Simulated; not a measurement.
# K2AlH2OF5: ¹⁷O NMR of the central transition

Cell: a diffraction structure from the COD, its atoms then relaxed with PBE in this cell.

Space group Cmcm (No. 63); a = 9.2000, b = 8.1190, c = 7.4860 Å.

```
site  Wyckoff  site symmetry       x       y       z
   K       8g            ..m  0.2895  0.2102  0.2500
  Al       4a          2/m..  0.0000  0.0000  0.0000
   H       8f            m..  0.5000  0.8847  0.1468
   O       4c            m2m  0.5000  0.9597  0.2500
 F13       8e            2..  0.1953  0.0000  0.0000
 F17       8f            m..  0.5000  0.7233  0.9966
 F21       4c            m2m  0.5000  0.5015  0.2500
```

One atom of each set is listed; the run and its k-mesh use a cell of 22 atoms with edges of 6.14, 6.14, 7.49 Å.

All values are calculated (DFT, r2SCAN, plane waves and PAW, scalar-relativistic, 500 eV cutoff, Γ-centred 4×4×3 k-points, Fermi–Dirac smearing 0.02 eV), not measured.

¹⁷O has I = 5/2 and Q = -25.58 mb (Pyykkö 2018); at 9.4 T its Larmor frequency is ν₀ = 54.3 MHz. Only the quadrupole interaction is simulated: positions count from each site's isotropic chemical shift, and shift anisotropy, dipolar and J coupling are left out.

Simulated pattern of one O site (static powder, Gaussian broadening 2 kHz):

(offset (kHz), height): (-52.76, 0), (-50.13, 1), (-47.51, 21), (-44.88, 29), (-42.25, 30), (-39.63, 32), (-37.00, 33), (-34.38, 34), (-31.75, 36), (-29.12, 37), (-26.50, 39), (-23.87, 41), (-21.24, 44), (-18.62, 47), (-15.99, 50), (-13.36, 55), (-10.74, 61), (-8.11, 70), (-5.48, 89), (-2.86, 96), (-0.23, 87), (2.40, 100), (5.02, 89), (7.65, 52), (10.27, 35), (12.90, 32), (15.53, 30), (18.15, 28), (20.78, 26), (23.41, 19), (26.03, 1), (28.66, 0)

(1) Which |C_Q| and η does the pattern imply?

## Answers

(1) The pattern spans 72.5 kHz before broadening and its centre of gravity is at -9.72 kHz, which fixes P_Q; the places of the horns and steps fix η. That gives P_Q = 9.38 MHz, |C_Q| = 8.43 MHz and η = 0.84. The sign of C_Q can't be read from the pattern.

The largest force is 0.5 eV/Å, so the atoms aren't at the calculated equilibrium and relaxing them would move these values. The entry's hydrogen positions were far off; the other atoms hardly move on relaxation.

A run of the calculation behind this (22 atoms in its input) took 38 s on one thread of Intel Xeon 6975P-C (Granite Rapids). Command: `dft run input.yaml --threads 1 --pin off --max-ram 2560MiB --backend cpu --events-out ev --progress --plain --runs-dir out`. The host was shared with other jobs. The program was a development build.
